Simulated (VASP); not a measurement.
# Mg2Ge in VASP: one cell, several levels of theory

What does VASP give for Mg2Ge in the antifluorite structure, under +4.0 % equal strain in all directions, the cell held fixed? Runs: PBE, r2SCAN. The results are then set beside those of the unnamed code for the same cell.

Code: VASP 6.6.1. PAW datasets, plane waves. Spin-unpolarised throughout; all numbers are computed.

## (1) Starting point

The cell comes from an earlier relaxation with r2SCAN in another program.

Space group Fm-3m (No. 225), cubic; a = 6.621 Å in the conventional setting, 24.19 Å³ an atom. Around Ge lie 8 Mg at 2.87 Å; around Mg lie 4 Ge at 2.87 Å.

Structure file:

```cif
data_structure
_symmetry_space_group_name_H-M 'P 1'
_symmetry_Int_Tables_number 1
_cell_length_a 4.6816
_cell_length_b 4.6816
_cell_length_c 4.6816
_cell_angle_alpha 60.000
_cell_angle_beta 60.000
_cell_angle_gamma 60.000
_cell_volume 72.56
loop_
_atom_site_label
_atom_site_type_symbol
_atom_site_fract_x
_atom_site_fract_y
_atom_site_fract_z
_atom_site_occupancy
Ge1 Ge 0.00000 0.00000 0.00000 1
Mg1 Mg 0.25000 0.25000 0.25000 1
Mg2 Mg 0.75000 0.75000 0.75000 1
```

## (2) Single point with PBE

The input, INCAR:

```
ENCUT = 520.000000
SIGMA = 0.020000
EDIFF = 1.00e-07
GGA = PE
PREC = Accurate
IBRION = -1
ISIF = 2
ISMEAR = -1
NBANDS = 16
NELM = 120
NSW = 0
LASPH = .TRUE.
LCHARG = .FALSE.
LWAVE = .FALSE.
LREAL = .FALSE.
```

The input, KPOINTS:

```
KPOINTS created by Atomic Simulation Environment
0
Gamma
8 8 8
0 0 0
```

The input, KPOINTS_OPT:

```
special points
7
Reciprocal
0.0000000000 0.0000000000 0.0000000000 1
0.5000000000 0.0000000000 0.5000000000 1
0.6250000000 0.2500000000 0.6250000000 1
0.3750000000 0.3750000000 0.7500000000 1
0.5000000000 0.5000000000 0.5000000000 1
0.5000000000 0.2500000000 0.7500000000 1
0.0000000000 0.5000000000 0.5000000000 1
```

The input, POSCAR:

```
Ge Mg
 1.0000000000000000
     0.0000000000000000    3.3104252870000002    3.3104252870000002
     3.3104252870000002    0.0000000000000000    3.3104252870000002
     3.3104252870000002    3.3104252870000002    0.0000000000000000
 Ge  Mg
   1   2
Cartesian
  0.0000000000000000  0.0000000000000000  0.0000000000000000
  1.6552126435000001  1.6552126435000001  1.6552126435000001
  4.9656379304999998  4.9656379304999998  4.9656379304999998
```

Potentials: the recommended PBE PAW datasets, 18 valence electrons in the neutral cell.

The run is started by

```
mpirun -np 1 vasp_std
```

Standard output, without the iteration lines:

```text
POSCAR found type information on POSCAR GeMg
 POSCAR found :  2 types and       3 ions
 LDA part: xc-table for (Slater+PW92), standard interpolation
 POSCAR, INCAR and KPOINTS ok, starting setup
 FFT: planning ... GRIDC
 FFT: planning ... GRID_SOFT
 FFT: planning ... GRID
 WAVECAR not read
 entering main loop
 Start KPOINTS_OPT (optional k-point list driver)
k-point batch [1-7\7]
```

OSZICAR:

```text
N       E                     dE             d eps       ncg     rms          rms(c)
DAV:   1     0.845950255360E+02    0.84595E+02   -0.86620E+03   992   0.179E+03
DAV:   2     0.267874162700E+01   -0.81916E+02   -0.78802E+02  1016   0.406E+02
DAV:   3    -0.840287838863E+01   -0.11082E+02   -0.11044E+02  1168   0.900E+01
DAV:   4    -0.875104094101E+01   -0.34816E+00   -0.34811E+00  1144   0.162E+01
DAV:   5    -0.875882508784E+01   -0.77841E-02   -0.77839E-02  1240   0.265E+00    0.308E+00
DAV:   6    -0.834483126466E+01    0.41399E+00   -0.49638E-01  1144   0.358E+00    0.156E+00
DAV:   7    -0.827084077562E+01    0.73990E-01   -0.24958E-01  1152   0.302E+00    0.551E-01
DAV:   8    -0.827189132949E+01   -0.10506E-02   -0.22176E-02  1192   0.211E+00    0.115E-01
DAV:   9    -0.827158904532E+01    0.30228E-03   -0.23471E-03  1208   0.775E-01    0.355E-02
DAV:  10    -0.827160900266E+01   -0.19957E-04   -0.11369E-04  1120   0.662E-02    0.115E-02
DAV:  11    -0.827162486736E+01   -0.15865E-04   -0.33390E-05   976   0.482E-02    0.556E-03
DAV:  12    -0.827162448772E+01    0.37964E-06   -0.33244E-06  1240   0.228E-02    0.202E-03
DAV:  13    -0.827162445182E+01    0.35900E-07   -0.49175E-07   992   0.342E-03
   1 F= -.82716245E+01 E0= -.82716198E+01  d E =-.926016E-05
       N       E                     dE             ncg
DAV:   1     0.269434466389E+03   -0.39868E+04      240
DAV:   2    -0.282324758848E+03   -0.55176E+03      240
DAV:   3    -0.355120977339E+03   -0.72796E+02      296
DAV:   4    -0.357103563870E+03   -0.19826E+01      280
DAV:   5    -0.357157272941E+03   -0.53709E-01      296
DAV:   6    -0.357159238776E+03   -0.19658E-02      288
DAV:   7    -0.357159369538E+03   -0.13076E-03      352
DAV:   8    -0.357159371293E+03   -0.17547E-05      280
DAV:   9    -0.357159371394E+03   -0.10078E-06      248
DAV:  10    -0.357159371400E+03   -0.64424E-08      200
```

The lines after F= are the extra pass for the points of KPOINTS_OPT, at fixed density; their E is not a total energy.

Parts of OUTCAR:

```text
k-points           NKPTS =     29   k-points in BZ     NKDIM =     29   number of bands    NBANDS=     16

   NELECT =      18.0000    total number of electrons

   dimension x,y,z NGX =    36 NGY =   36 NGZ =   36
   dimension x,y,z NGXF=    72 NGYF=   72 NGZF=   72

  energy-cutoff  :      520.00
  volume of cell :       72.56
      direct lattice vectors                 reciprocal lattice vectors
     0.000000000  3.310425287  3.310425287    -0.151037996  0.151037996  0.151037996
     3.310425287  0.000000000  3.310425287     0.151037996 -0.151037996  0.151037996
     3.310425287  3.310425287  0.000000000     0.151037996  0.151037996 -0.151037996

 k-points in reciprocal lattice and weights: KPOINTS created by Atomic Simulation Env
   0.00000000  0.00000000  0.00000000       0.002
   0.12500000  0.00000000  0.00000000       0.016
   0.25000000  0.00000000  0.00000000       0.016
   0.37500000  0.00000000  0.00000000       0.016
   0.50000000  0.00000000  0.00000000       0.008
   0.12500000  0.12500000  0.00000000       0.012
   0.25000000  0.12500000  0.00000000       0.047
   0.37500000  0.12500000  0.00000000       0.047
[... 21 more k-points ...]

 E-fermi :   3.0145

 k-point     1 :       0.0000    0.0000    0.0000
  band No.  band energies     occupation
      1     -20.8557      2.00000
      2     -20.8557      2.00000
      3     -20.8557      2.00000
      4     -20.8422      2.00000
      5     -20.8422      2.00000
      6      -6.4020      2.00000
      7       2.8971      1.99437
      8       2.8971      1.99437
      9       2.8971      1.99437
     10       3.3461      0.00000
     11       5.4983      0.00000
     12       5.4983      0.00000
     13       5.4983      0.00000
     14       8.0490      0.00000
     15       8.7950      0.00000
     16       8.7950      0.00000

 k-point     2 :       0.1250    0.0000    0.0000
  band No.  band energies     occupation
      1     -20.8557      2.00000
      2     -20.8556      2.00000
      3     -20.8556      2.00000
      4     -20.8422      2.00000
      5     -20.8422      2.00000
      6      -6.2882      2.00000
      7       1.5254      2.00000
      8       2.7483      2.00000
      9       2.7483      2.00000
     10       4.0789      0.00000
     11       5.7560      0.00000
     12       5.7560      0.00000
     13       5.7992      0.00000
     14       8.0023      0.00000
     15       8.0023      0.00000
     16       8.6780      0.00000

 k-point     3 :       0.2500    0.0000    0.0000
  band No.  band energies     occupation
      1     -20.8556      2.00000
      2     -20.8554      2.00000
      3     -20.8554      2.00000
      4     -20.8421      2.00000
      5     -20.8421      2.00000
      6      -5.9733      2.00000
      7       0.0205      2.00000
      8       2.4767      2.00000
      9       2.4767      2.00000
     10       3.8614      0.00000
     11       5.9456      0.00000
     12       5.9456      0.00000
     13       7.1321      0.00000
     14       7.9224      0.00000
     15       7.9224      0.00000
     16       8.2743      0.00000

 k-point     4 :       0.3750    0.0000    0.0000
  band No.  band energies     occupation
      1     -20.8556      2.00000
      2     -20.8551      2.00000
      3     -20.8551      2.00000
      4     -20.8421      2.00000
      5     -20.8421      2.00000
      6      -5.5679      2.00000
      7      -1.1428      2.00000
      8       2.2739      2.00000
      9       2.2739      2.00000
     10       3.5643      0.00000
     11       5.6779      0.00000
     12       5.6779      0.00000
     13       7.6269      0.00000
     14       8.9614      0.00000
     15       9.0493      0.00000
     16       9.0493      0.00000

 k-point     5 :       0.5000    0.0000    0.0000
  band No.  band energies     occupation
      1     -20.8556      2.00000
      2     -20.8550      2.00000
      3     -20.8550      2.00000
      4     -20.8421      2.00000
      5     -20.8421      2.00000
      6      -5.3527      2.00000
      7      -1.6164      2.00000
      8       2.2027      2.00000
      9       2.2027      2.00000
     10       3.4565      0.00000
     11       5.5359      0.00000
     12       5.5359      0.00000
     13       7.4682      0.00000
     14      10.2319      0.00000
     15      10.3793      0.00000
     16      10.3793      0.00000

[... the tables of k-points 6 to 29 left out ...]

  Total       -1.7718845     -1.7718845     -1.7718845     -0.0000000     -0.0000000     -0.0000000
  in kB      -39.1259265    -39.1259265    -39.1259265     -0.0000000     -0.0000000     -0.0000000
  external PRESSURE =     -39.1259265 kB  Pullay stress =       0.0000000 kB

 POSITION                                       TOTAL-FORCE (eV/Angst)
 -----------------------------------------------------------------------------------
      0.00000      0.00000      0.00000        -0.000000     -0.000000     -0.000000
      1.65521      1.65521      1.65521         0.000000     -0.000000     -0.000000
      4.96564      4.96564      4.96564         0.000000      0.000000      0.000000
 -----------------------------------------------------------------------------------
    total drift:                               -0.000000      0.000000      0.000000

  FREE ENERGIE OF THE ION-ELECTRON SYSTEM (eV)
  ---------------------------------------------------
  free  energy   TOTEN  =        -8.2716244518 eV

  energy  without entropy=       -8.2716151917  energy(sigma->0) =       -8.27161982
```

Hardware: 1 MPI rank of Intel Xeon Platinum 8488C, shared host.

The levels at the points of KPOINTS_OPT are read from vasprun.xml.

Near the gap, in eV above the top of the last filled band v; c is the band after it:

```tsv
point	v−1	v	c	c+1
Γ	0.00	0.00	0.45	2.60
X	-1.86	-1.86	0.23	0.32
U	-3.27	-1.56	0.63	2.86
K	-3.27	-1.56	0.63	2.86
L	-0.69	-0.69	0.56	2.64
W	-3.47	-2.46	2.71	3.38
```

Gap with PBE: 0.23 eV, valence top at Γ, conduction bottom at X. Least direct gap: 0.45 eV. Pressure: -3.91 GPa; the forces vanish within 0.01 eV/Å.

## (3) r2SCAN

The input, INCAR:

```
ENCUT = 520.000000
SIGMA = 0.010000
EDIFF = 1.00e-07
ALGO = Normal
METAGGA = R2SCAN
PREC = Accurate
IBRION = -1
ISIF = 2
ISMEAR = 0
NBANDS = 16
NELM = 120
NSW = 0
LASPH = .TRUE.
LCHARG = .FALSE.
LWAVE = .FALSE.
LREAL = .FALSE.
```

KPOINTS is that of step 2.

KPOINTS_OPT is that of step 2.

POSCAR is that of step 2.

The run is started by

```
mpirun -np 1 vasp_std
```

Printed to the terminal (iteration lines stand in OSZICAR):

```text
POSCAR found type information on POSCAR GeMg
 POSCAR found :  2 types and       3 ions
 -----------------------------------------------------------------------------
|                                                                             |
|                                                                             |
|     You enforced a specific xc type in the INCAR file but a different       |
|     I HOPE YOU KNOW WHAT YOU ARE DOING!                                     |
|                                                                             |
 -----------------------------------------------------------------------------

 LDA part: xc-table for (None), standard interpolation
 POSCAR, INCAR and KPOINTS ok, starting setup
 FFT: planning ... GRIDC
 FFT: planning ... GRID_SOFT
 FFT: planning ... GRID
 WAVECAR not read
 entering main loop
 Start KPOINTS_OPT (optional k-point list driver)
k-point batch [1-7\7]
```

OSZICAR:

```text
N       E                     dE             d eps       ncg     rms          rms(c)
DAV:   1     0.719128560804E+02    0.71913E+02   -0.89751E+03   992   0.186E+03
DAV:   2    -0.129798686943E+02   -0.84893E+02   -0.81638E+02  1000   0.421E+02
DAV:   3    -0.246528150042E+02   -0.11673E+02   -0.11631E+02  1168   0.940E+01
DAV:   4    -0.250262618971E+02   -0.37345E+00   -0.37340E+00  1136   0.170E+01
DAV:   5    -0.250348348079E+02   -0.85729E-02   -0.85727E-02  1248   0.283E+00    0.336E+00
DAV:   6    -0.230707571704E+02    0.19641E+01   -0.83055E-01  1056   0.591E+00    0.163E+00
DAV:   7    -0.230609299924E+02    0.98272E-02   -0.33678E-01  1128   0.230E+00    0.695E-01
DAV:   8    -0.230742819684E+02   -0.13352E-01   -0.59690E-02  1200   0.371E+00    0.226E-01
DAV:   9    -0.230726348768E+02    0.16471E-02   -0.21070E-03  1232   0.741E-01    0.105E-01
DAV:  10    -0.230721483347E+02    0.48654E-03   -0.21129E-03  1288   0.760E-01    0.242E-02
DAV:  11    -0.230721453266E+02    0.30081E-05   -0.51492E-05  1208   0.977E-02    0.674E-03
DAV:  12    -0.230721481737E+02   -0.28471E-05   -0.42849E-06  1088   0.158E-02    0.237E-03
DAV:  13    -0.230721473945E+02    0.77921E-06   -0.17276E-07  1104   0.482E-03    0.627E-04
DAV:  14    -0.230721471275E+02    0.26698E-06   -0.33242E-08   624   0.214E-03    0.171E-04
DAV:  15    -0.230721471261E+02    0.14288E-08   -0.52318E-09   568   0.699E-04
   1 F= -.23072147E+02 E0= -.23072147E+02  d E =-.376484E-36
       N       E                     dE             ncg
DAV:   1     0.242043027458E+03   -0.40142E+04      240
DAV:   2    -0.335680863181E+03   -0.57772E+03      240
DAV:   3    -0.411915112408E+03   -0.76234E+02      288
DAV:   4    -0.414082053464E+03   -0.21669E+01      288
DAV:   5    -0.414141980810E+03   -0.59927E-01      312
DAV:   6    -0.414143485197E+03   -0.15044E-02      288
DAV:   7    -0.414143577134E+03   -0.91937E-04      344
DAV:   8    -0.414143579129E+03   -0.19941E-05      288
DAV:   9    -0.414143579256E+03   -0.12699E-06      200
DAV:  10    -0.414143579264E+03   -0.82962E-08      248
```

From OUTCAR:

```text
k-points           NKPTS =     29   k-points in BZ     NKDIM =     29   number of bands    NBANDS=     16

   NELECT =      18.0000    total number of electrons

   dimension x,y,z NGX =    36 NGY =   36 NGZ =   36
   dimension x,y,z NGXF=    72 NGYF=   72 NGZF=   72

  energy-cutoff  :      520.00
  volume of cell :       72.56
      direct lattice vectors                 reciprocal lattice vectors
     0.000000000  3.310425287  3.310425287    -0.151037996  0.151037996  0.151037996
     3.310425287  0.000000000  3.310425287     0.151037996 -0.151037996  0.151037996
     3.310425287  3.310425287  0.000000000     0.151037996  0.151037996 -0.151037996

 k-points in reciprocal lattice and weights: KPOINTS created by Atomic Simulation Env
   0.00000000  0.00000000  0.00000000       0.002
   0.12500000  0.00000000  0.00000000       0.016
   0.25000000  0.00000000  0.00000000       0.016
   0.37500000  0.00000000  0.00000000       0.016
   0.50000000  0.00000000  0.00000000       0.008
   0.12500000  0.12500000  0.00000000       0.012
   0.25000000  0.12500000  0.00000000       0.047
   0.37500000  0.12500000  0.00000000       0.047
[... 21 more k-points ...]

 E-fermi :   2.8660

 k-point     1 :       0.0000    0.0000    0.0000
  band No.  band energies     occupation
      1     -21.4790      2.00000
      2     -21.4790      2.00000
      3     -21.4790      2.00000
      4     -21.4636      2.00000
      5     -21.4636      2.00000
      6      -6.9025      2.00000
      7       2.7802      2.00000
      8       2.7803      2.00000
      9       2.7803      2.00000
     10       3.7478      0.00000
     11       5.6863      0.00000
     12       5.6863      0.00000
     13       5.6863      0.00000
     14       8.9390      0.00000
     15       9.0355      0.00000
     16       9.0355      0.00000

 k-point     2 :       0.1250    0.0000    0.0000
  band No.  band energies     occupation
      1     -21.4790      2.00000
      2     -21.4789      2.00000
      3     -21.4789      2.00000
      4     -21.4636      2.00000
      5     -21.4636      2.00000
      6      -6.7825      2.00000
      7       1.4764      2.00000
      8       2.6274      2.00000
      9       2.6274      2.00000
     10       4.3919      0.00000
     11       5.9559      0.00000
     12       5.9559      0.00000
     13       6.0900      0.00000
     14       8.3066      0.00000
     15       8.3066      0.00000
     16       9.4368      0.00000

 k-point     3 :       0.2500    0.0000    0.0000
  band No.  band energies     occupation
      1     -21.4789      2.00000
      2     -21.4786      2.00000
      3     -21.4786      2.00000
      4     -21.4635      2.00000
      5     -21.4635      2.00000
      6      -6.4501      2.00000
      7      -0.1106      2.00000
      8       2.3436      2.00000
      9       2.3437      2.00000
     10       4.1949      0.00000
     11       6.1588      0.00000
     12       6.1588      0.00000
     13       7.5498      0.00000
     14       8.2438      0.00000
     15       8.2438      0.00000
     16       8.9013      0.00000

 k-point     4 :       0.3750    0.0000    0.0000
  band No.  band energies     occupation
      1     -21.4788      2.00000
      2     -21.4783      2.00000
      3     -21.4783      2.00000
      4     -21.4635      2.00000
      5     -21.4635      2.00000
      6      -6.0223      2.00000
      7      -1.3407      2.00000
      8       2.1288      2.00000
      9       2.1289      2.00000
     10       3.9083      0.00000
     11       5.8816      0.00000
     12       5.8816      0.00000
     13       8.1182      0.00000
     14       9.4516      0.00000
     15       9.4516      0.00000
     16       9.6134      0.00000

 k-point     5 :       0.5000    0.0000    0.0000
  band No.  band energies     occupation
      1     -21.4788      2.00000
      2     -21.4782      2.00000
      3     -21.4782      2.00000
      4     -21.4635      2.00000
      5     -21.4635      2.00000
      6      -5.7954      2.00000
      7      -1.8414      2.00000
      8       2.0528      2.00000
      9       2.0529      2.00000
     10       3.8028      0.00000
     11       5.7336      0.00000
     12       5.7336      0.00000
     13       7.9731      0.00000
     14      10.9309      0.00000
     15      10.9309      0.00000
     16      10.9527      0.00000

[... the tables of k-points 6 to 29 left out ...]

  Total       -2.4417462     -2.4417462     -2.4417462     -0.0000000     -0.0000000      0.0000000
  in kB      -53.9174988    -53.9174988    -53.9174988     -0.0000000     -0.0000000      0.0000000
  external PRESSURE =     -53.9174988 kB  Pullay stress =       0.0000000 kB

 POSITION                                       TOTAL-FORCE (eV/Angst)
 -----------------------------------------------------------------------------------
      0.00000      0.00000      0.00000        -0.000000      0.000000     -0.000000
      1.65521      1.65521      1.65521         0.000000      0.000000      0.000000
      4.96564      4.96564      4.96564        -0.000000     -0.000000     -0.000000
 -----------------------------------------------------------------------------------
    total drift:                               -0.000000      0.000000      0.000000

  FREE ENERGIE OF THE ION-ELECTRON SYSTEM (eV)
  ---------------------------------------------------
  free  energy   TOTEN  =       -23.0721471261 eV

  energy  without entropy=      -23.0721471261  energy(sigma->0) =      -23.07214713
```

Hardware: 1 MPI rank of Intel Xeon Platinum 8488C, shared host.

The levels at the points of KPOINTS_OPT are read from vasprun.xml.

Near the gap, in eV above the top of the last filled band v; c is the band after it:

```tsv
point	v−1	v	c	c+1
Γ	0.00	0.00	0.97	2.91
X	-1.94	-1.94	0.51	0.70
U	-3.33	-1.62	0.97	3.25
K	-3.33	-1.62	0.97	3.25
L	-0.73	-0.73	1.02	2.95
W	-3.52	-2.52	3.03	3.84
```

Gap with r2SCAN: 0.51 eV, valence top at Γ, conduction bottom at X. Least direct gap: 0.97 eV. Pressure: -5.39 GPa; the forces vanish within 0.01 eV/Å.

## (4) Results

```
 level  gap (eV)  pressure (GPa)  unnamed: gap (eV)  unnamed: pressure (GPa)
   PBE      0.23           -3.91              0.24                   -3.77
r2SCAN      0.51           -5.39              0.52                   -5.16
```

What this shows: The gap spans 0.23 eV (PBE) to 0.51 eV (r2SCAN). At this one volume the pressure spans -5.4 GPa (r2SCAN) to -3.9 GPa (PBE): PBE wants the largest cell and r2SCAN the smallest. The two programs agree on the gap within 0.01 eV, far less than the spread between functionals. The two codes have different PAW datasets and cutoffs. VASP's cell holds 18 valence electrons and the unnamed code's 34.

Wall times with 3 atoms in the input: PBE single point, 30 s; r2SCAN single point, 92 s. They ran on one MPI rank of Intel Xeon Platinum 8488C. The times give a sense of scale, and aren't a controlled comparison. The machines were shared, so the times are rough.
